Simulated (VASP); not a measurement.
# CoSi, self-consistent run: which settings are enough?

CoSi, P4mm (no. 99), 2 atoms in the cell. LDA, DFT+U; PAW potentials Co, Si (LDA set). VASP 6.6.1. The cell is changed on purpose: last atom moved by 0.08 Å along z, cell strained by -1.0% along z.

Wanted: energy within 2 meV/atom; site moments within 0.03 μB.

What the run is for: energy.

POSCAR:
```
CoSi
1.0
    2.7813340000      0.0000000000      0.0000000000
    0.0000000000      2.7813340000      0.0000000000
    0.0000000000      0.0000000000      2.7535206600
Co Si
1 1
Direct
    0.0000000000      0.0000000000      0.0000000000
    0.5000000000      0.5000000000      0.5287631800
```

The series start from Plane-wave cutoff (eV): 350; Smearing width (eV): 0.1; k-point mesh: 13 × 13 × 13; Precision mode (PREC): Accurate; Delay and inner steps: defaults; Density mixing: defaults. Each series keeps the choices made before it, and each single choice may use up half of a tolerance.

## Plane-wave cutoff (eV)

| Plane-wave cutoff (eV) | Energy less reference (meV/atom) | Site moments, largest deviation (μB) | SCF iterations |
|---|---|---|---|
| 220 | 58.8 | 0.012 | 15 |
| 270 | 18.4 | 0.000 | 14 |
| 310 | 11.5 | 0.001 | 14 |
| 350 | 5.9 | 0.001 | 14 |
| 400 | 1.6 | 0.000 | 14 |
| 470 | 0.3 | 0.000 | 14 |
| 570 | 0.2 | 0.000 | 14 |
| 710 (reference) | 0.0 | 0.000 | 14 |

Chosen: 470, the loosest value from which every tighter one stays within half of the tolerance.

## Smearing width (eV)

| Smearing width (eV) | Energy less reference (meV/atom) | Site moments, largest deviation (μB) | SCF iterations |
|---|---|---|---|
| 0.4 | 1.4 | 0.044 | 15 |
| 0.3 | 1.0 | 0.018 | 16 |
| 0.2 | 0.3 | 0.001 | 16 |
| 0.15 | 0.1 | 0.003 | 15 |
| 0.1 | -0.1 | 0.002 | 14 |
| 0.05 (reference) | 0.0 | 0.000 | 15 |

Chosen: 0.2.

These runs use the 13 × 13 × 13 mesh, and narrower widths need denser meshes.

## k-point mesh

| k-point mesh | Energy less reference (meV/atom) | Site moments, largest deviation (μB) | SCF iterations |
|---|---|---|---|
| 4 × 4 × 4 | 8.5 | 0.138 | 16 |
| 6 × 6 × 6 | -4.8 | 0.097 | 16 |
| 7 × 7 × 7 | -9.4 | 0.009 | 16 |
| 9 × 9 × 9 | -2.3 | 0.069 | 15 |
| 11 × 11 × 11 | 0.5 | 0.004 | 16 |
| 13 × 13 × 13 | -0.6 | 0.012 | 16 |
| 16 × 16 × 16 | 0.3 | 0.021 | 15 |
| 19 × 19 × 19 | 0.1 | 0.006 | 16 |
| 22 × 22 × 22 (reference) | 0.0 | 0.000 | 16 |

Chosen: 19 × 19 × 19.

## Precision mode (PREC)

| Precision mode (PREC) | Energy less reference (meV/atom) | Site moments, largest deviation (μB) | SCF iterations |
|---|---|---|---|
| Low | -0.1 | 0.000 | 16 |
| Normal | 0.0 | 0.000 | 16 |
| Accurate (reference) | 0.0 | 0.000 | 16 |

Chosen: Low.

## Delay and inner steps

| Delay and inner steps | Energy less reference (meV/atom) | Site moments, largest deviation (μB) | SCF iterations |
|---|---|---|---|
| defaults | 0.0 | 0.000 | 16 |
| NELMDL=-2 | 0.0 | 0.001 | 12 |
| NELMDL=-8 | 0.0 | 0.000 | 19 |
| NELMDL=-12 | 0.0 | 0.000 | 23 |
| NRMM=2 | 0.0 | 0.000 | 16 |
| NRMM=6 | 0.0 | 0.000 | 16 |
| WEIMIN=0.001 | 0.0 | 0.000 | 16 |

Chosen: defaults.

## Density mixing

| Density mixing | Energy less reference (meV/atom) | Site moments, largest deviation (μB) | SCF iterations |
|---|---|---|---|
| defaults | 0.0 | 0.000 | 16 |
| AMIX=0.2 BMIX=0.0001 AMIX_MAG=0.8 BMIX_MAG=0.0001 | 0.0 | 0.001 | 17 |
| AMIX_MAG=0.8 | 0.0 | 0.001 | 15 |
| AMIX_MAG=0.4 BMIX_MAG=0.0001 | 0.0 | 0.000 | 15 |
| AMIX=0.1 AMIX_MAG=0.4 | 0.0 | 0.001 | 19 |
| AMIX=0.6 | 0.0 | 0.000 | 17 |
| BMIX=0.5 | 0.0 | 0.000 | 16 |
| BMIX=0.0001 | 0.0 | 0.000 | 16 |

Chosen: defaults.

## All choices together

| Input | Energy less reference (meV/atom) | Site moments, largest deviation (μB) | Time (s) |
|---|---|---|---|
| the program's defaults (naive) | 16.8 | 0.167 | 1.7 |
| chosen settings | 0.6 | 0.005 | 63 |
| reference settings throughout | 0.0 | 0.000 | 314 |

The tolerance is met.

Values of the reference run: Site moments: 0.879, 0.024 μB.

## The input

INCAR:
```
  GGA = CA
  ISPIN = 2
  MAGMOM = 2 0
  LORBIT = 11
  LDAU = T
  LDAUTYPE = 2
  LDAUL = 2 -1
  LDAUU = 3 0
  LDAUJ = 0 0
  ISMEAR = 1
  SIGMA = 0.2
  LWAVE = F
  LCHARG = F
  ISIF = 2
  PREC = Low
  LASPH = T
  LREAL = F
  ALGO = Normal
  EDIFF = 1E-6
  NELM = 200
  GGA_COMPAT = F
  ENCUT = 470
  LMAXMIX = 4
```

KPOINTS:
```
Automatic mesh
0
Gamma
  19 19 19
  0 0 0
```

Commands:
```
cat potpaw_LDA.64/Co/POTCAR potpaw_LDA.64/Si/POTCAR > POTCAR
mpirun -np 1 vasp_std > vasp.out
```

The chosen input took VASP 6.6.1 63 s on 1 core (Intel Xeon Platinum 8259CL @ 2.50GHz (Skylake/Cascade Lake)), a shared host.

## An input that fails: too few electronic steps

The electronic loop stops at its limit of 5 steps.

Changes against the starting input:
```
- NELM = 200
+ NELM = 5
```
